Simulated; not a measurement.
## Phonon dispersion of Ga$_{2}$PN

Computed with DFT PBE, scalar-relativistic, plane waves, PAW. Plane waves to 420 eV; Γ-centred k mesh 12×12×8; Fermi-Dirac smearing of 0.15 eV. No spin polarisation. Phonons by linear response, acoustic sum rule imposed.

The cell, relaxed at this level:
```
CELL_PARAMETERS angstrom
3.55229 0.00000 0.00000
-1.77615 3.07638 0.00000
0.00000 0.00000 5.90508
ATOMIC_POSITIONS crystal
Ga 0.00000 0.00000 0.46649
Ga 0.66667 0.33333 0.03828
P 0.00000 0.00000 0.87029
N 0.66667 0.33333 0.37294
```

The cell was built by swapping an element in a database structure (itself possibly hypothetical) and relaxing; it need not be the stable form of this composition. In a metal, frequencies and elastic constants depend on the k mesh and the smearing, soft modes and shear constants most. Spin polarisation was left out, and a magnetic state may lie lower. A semilocal functional can close a gap that the real compound has.

Force constants from linear response on a 3×3×2 q mesh.

Path: Γ–M–K–Γ–A–L–H–A | L–M | H–K. Distance along the path (Å⁻¹), then the branches (cm⁻¹, negative for imaginary):
```
0.000  0 0 0 93 93 244 349 349 371 371 382 545
0.255  38 41 74 100 115 239 353 363 375 380 389 546
0.511  66 83 112 134 155 230 360 371 384 392 428 549
0.766  79 117 122 157 196 226 362 372 393 407 459 551
1.021  81 125 135 153 219 224 362 374 396 414 469 552
1.169  91 128 137 153 216 222 367 374 393 416 466 552
1.316  113 134 142 152 208 218 370 384 389 421 456 552
1.463  132 141 149 150 198 212 370 385 401 425 444 552
1.611  140 145 149 154 194 209 370 384 412 424 437 552
1.906  122 130 136 158 189 218 370 386 391 419 448 552
2.200  88 96 116 153 153 227 367 372 387 398 434 550
2.495  44 50 81 104 119 238 354 365 377 381 393 546
2.790  0 0 0 93 93 244 349 349 371 371 382 545
2.923  22 22 50 92 92 239 349 349 371 371 385 550
3.056  42 42 91 91 96 225 348 348 372 372 392 563
3.189  58 58 88 88 136 204 347 347 373 373 399 575
3.322  65 65 86 86 160 186 346 346 373 373 402 580
3.577  72 87 96 102 172 184 349 358 378 383 404 576
3.833  85 105 112 129 183 213 356 371 388 399 425 564
4.088  90 110 122 131 209 245 360 372 397 414 448 550
4.343  91 110 124 129 222 258 362 373 400 420 457 544
4.491  96 113 124 132 221 256 361 376 400 420 455 544
4.638  101 120 124 141 219 253 358 385 398 422 452 542
4.785  104 114 137 150 217 251 354 391 402 421 449 540
4.933  107 110 142 154 216 250 352 391 409 418 448 539
5.228  104 120 126 142 213 246 357 388 396 419 447 544
5.522  99 102 121 129 189 221 362 370 391 405 430 559
5.817  76 91 99 106 174 186 351 360 380 385 406 574
6.112  65 65 86 86 160 186 346 346 373 373 402 580
6.178  91 110 124 130 222 256 362 373 400 419 457 545
6.311  88 116 124 137 222 249 362 374 399 418 460 547
6.444  84 125 125 146 220 236 362 374 397 416 465 550
6.577  82 125 134 152 219 226 362 374 396 414 468 552
6.644  107 110 142 154 216 250 352 391 409 418 448 539
6.777  112 115 142 154 213 246 355 390 409 418 446 541
6.910  125 127 141 154 207 233 361 387 411 420 443 546
7.043  139 140 141 154 198 218 368 385 412 423 439 550
7.176  140 145 149 154 194 209 370 384 412 424 437 552
```

Cost: 1 run of about 2 core-hours, on Intel Xeon Processor @ 2.50GHz (Skylake/Cascade Lake) (shared hosts).